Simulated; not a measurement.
## AuCu3-type LaPb₃

Computed with an electronic-structure code (plane waves, PAW, 500 eV cutoff): r²SCAN, scalar-relativistic, no spin polarisation, Γ-centred 8×8×8 mesh, 0.05 eV Gaussian smearing; PAW files: the program's generated set soft_2.

```cif
data_structure
_symmetry_space_group_name_H-M 'Pm-3m'
_symmetry_Int_Tables_number 221
_cell_length_a 4.9489
_cell_length_b 4.9489
_cell_length_c 4.9489
_cell_angle_alpha 90.000
_cell_angle_beta 90.000
_cell_angle_gamma 90.000
_cell_volume 121.21
loop_
_atom_site_label
_atom_site_type_symbol
_atom_site_symmetry_multiplicity
_atom_site_Wyckoff_symbol
_atom_site_fract_x
_atom_site_fract_y
_atom_site_fract_z
_atom_site_occupancy
La1 La 1 a 0.00000 0.00000 0.00000 1
Pb1 Pb 3 c 0.00000 0.50000 0.50000 1
```

The start was a prototype's sites filled with these elements; the Crystallography Open Database holds the compound in this structure.

**Question.** Which orbitals carry the states at the Fermi level, and how many states are there?

**Answer.** Within 0.1 eV of it: Pb 6p 58 %, La 5d 21 %, La 4f 10 % (shares among the projected shells). The density of states at the Fermi level is about 3 states/eV per cell, averaged over 0.3 eV.

Density of states (tetrahedra, averaged over 0.5 eV; states/eV per cell of 4 atoms; energy in eV from the Fermi level; projections on Löwdin-orthogonalised atomic orbitals, summed over sites):

| E | total | La 4f | Pb 6p | La 5d | Pb 6s | La 6s |
| --- | --- | --- | --- | --- | --- | --- |
| -4.10 | 0.2 | 0.0 | 0.2 | 0.0 | 0.0 | 0.0 |
| -3.60 | 1.5 | 0.0 | 1.2 | 0.2 | 0.1 | 0.1 |
| -3.10 | 2.0 | 0.0 | 1.5 | 0.2 | 0.1 | 0.1 |
| -2.60 | 3.1 | 0.0 | 2.3 | 0.5 | 0.1 | 0.0 |
| -2.10 | 3.2 | 0.0 | 2.2 | 0.8 | 0.1 | 0.0 |
| -1.60 | 2.8 | 0.0 | 1.8 | 0.8 | 0.2 | 0.0 |
| -1.10 | 2.6 | 0.1 | 1.6 | 0.6 | 0.2 | 0.0 |
| -0.60 | 0.9 | 0.1 | 0.5 | 0.2 | 0.1 | 0.0 |
| -0.10 | 2.7 | 0.2 | 1.5 | 0.6 | 0.2 | 0.0 |
| 0.40 | 3.0 | 0.5 | 1.6 | 0.6 | 0.2 | 0.0 |
| 0.90 | 2.4 | 0.6 | 1.0 | 0.5 | 0.1 | 0.0 |
| 1.40 | 3.7 | 2.0 | 0.9 | 0.6 | 0.1 | 0.0 |
| 1.90 | 24.0 | 20.5 | 0.7 | 2.2 | 0.3 | 0.0 |
| 2.40 | 7.0 | 2.9 | 1.1 | 2.7 | 0.2 | 0.1 |
| 2.90 | 4.4 | 0.3 | 1.2 | 2.3 | 0.3 | 0.1 |
| 3.40 | 3.4 | 0.2 | 1.5 | 1.2 | 0.2 | 0.1 |
| 3.90 | 2.9 | 0.1 | 1.6 | 0.7 | 0.1 | 0.1 |
| 4.40 | 3.3 | 0.1 | 2.0 | 0.5 | 0.1 | 0.2 |
| 4.90 | 3.6 | 0.1 | 2.0 | 0.7 | 0.1 | 0.2 |

With 53 valence electrons in the calculation's cell and no magnetic order, the bands, two electrons each, can't all be full or empty: band theory demands a metal. (Only strong correlation, outside this picture, could make a Mott insulator of it.)

These numbers lack spin–orbit coupling.

Run time: the r2SCAN single point behind this (4 atoms in its input) needed 40 s on 4 threads of Intel Xeon Platinum 8259CL (Skylake/Cascade Lake), with a peak memory of 0.95 GiB. Launch command: `dft run input.yaml --threads 4 --pin off --max-ram 7168MiB --backend cpu --events-out ev --progress --plain --runs-dir out`. The host was shared, so the time is rough. The program was a development build.
